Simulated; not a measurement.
**Ir, omega (AlB2-type): geometry optimisation**

The calculation used DFT, PBEsol, plane waves (420 eV) with PAW, scalar-relativistic. The PAW files were generated under PBE, with cores re-solved for the functional.

k-point mesh 9×9×12, Fermi-Dirac smearing 0.1 eV, no spin polarisation. Cell and atoms relax.

Starting structure:

```
Ir
1.0
     4.30811    0.00000    0.00000
    -2.15405    3.73093    0.00000
     0.00000    0.00000    2.64087
Ir
3
Cartesian
  0.0000 0.0000 0.0000
  0.0000 2.4873 1.3204
  2.1541 1.2436 1.3204
```

What cell does the relaxation end in?

P6/mmm with a = 4.334 Å, c = 2.673 Å (c/a = 0.617); 14.50 Å³ per atom against 14.15 at the start (2.5 %).

How much energy does the relaxation gain?

10.1 meV per atom.

Cost: the PBEsol relaxation behind this (3 atoms in its input) took 21 s (wall time) on 2 threads (processor not recorded). The program was a development build.
